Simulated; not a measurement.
**ScAg: Boltzmann equation against the high-temperature formula, calculated with an electronic-structure code**

Space group Pm-3m (No. 221), 2 atoms in the cell of the first input below: a = 3.439 Å, b = 3.439 Å, c = 3.439 Å, α = 90.00°, β = 90.00°, γ = 90.00°.

The cell was built from a prototype of a structure type listed for this compound, relaxed without spin–orbit coupling to zero pressure (pressure 0.0 GPa with this functional, without spin–orbit coupling). Functional: PBE.

Input:

```yaml
crystal:
  lattice:
    - [3.4391374896, 0.0, 0.0]
    - [0.0, 3.4391374896, 0.0]
    - [0.0, 0.0, 3.4391374896]
  atoms:
    - { symbol: Sc, position: [0.0, 0.0, 0.0] }
    - { symbol: Ag, position: [0.5, 0.5, 0.5] }
basis:
  ecutwfc: 420
  ecutrho_ratio: 4
kpoints:
  mp_grid: { grid: [10, 10, 10] }
hamiltonian:
  xc: pbe
scf:
  occupations: { method: methfessel_paxton, width: 0.2 }
output: {}
phonons:
  supercell: [2, 2, 2]
  qpath:
    path:
      - [[0.0, 0.0, 0.0], [0.0, 0.5, 0.0], [0.5, 0.5, 0.0], [0.0, 0.0, 0.0], [0.5, 0.5, 0.5], [0.0, 0.5, 0.0]]
      - [[0.5, 0.5, 0.5], [0.5, 0.5, 0.0]]
    npoints: 6
  electrical_resistivity: { mesh: [20, 20, 20], temperatures: [50, 100, 200, 300, 500] }
  superconductivity: { mesh: [20, 20, 20], eliashberg_equations: false }
```

```bash
dft run input.yaml --threads 8 --pin off --max-ram 15360MiB --backend cpu --events-out ev --progress --plain --runs-dir out
```

Time: 43 s on 8 threads of Intel(R) Xeon(R) Platinum 8259CL CPU @ 2.50GHz (Skylake/Cascade Lake), with other jobs on the host, peak memory 2.5 GiB.

λ_tr,xx from the finest mesh down: 0.383, 0.410, 0.236. The next coarser mesh moves the resistivity at 300 K by 11 % along the axis that moves most.

The run gives λ_tr,xx = 0.383 and a Drude plasma energy ħω_p,xx = 4.74 eV.

Problem. Estimate the resistivity along x at 300 K from the high-temperature formula.

Solution. ħ/τ = 2π λ_tr k_B T = 0.0622 eV and ρ = 1/(ε0 ω_p² τ) = 20.58 μΩ cm. The Boltzmann solution gives 20.12 μΩ cm, so the estimate is 2 % high, which is less than the mesh moves the solution along x.

```
T (K)  ρ_xx (μΩ cm)  ρ_zz (μΩ cm)  formula, xx  R_H, field along x, y or z (10⁻¹¹ m³/C)
   50          1.90          1.90         3.43                                     5.06
  100          5.66          5.66         6.86                                     5.01
  200         13.05         13.05        13.72                                     5.06
  300         20.12         20.12        20.58                                     5.12
  500         33.98         33.98        34.31                                     5.09
```

At 300 K the next coarser mesh moves R_H by up to 1 %.

At 50 K the solution is 0.55 times the linear formula, and at 500 K 0.99 times. The formula is meant for temperatures above the phonon energies and for bands that vary little within k_B T.

Caveats: not converged in the fine mesh; small supercell, couplings not converged in it.
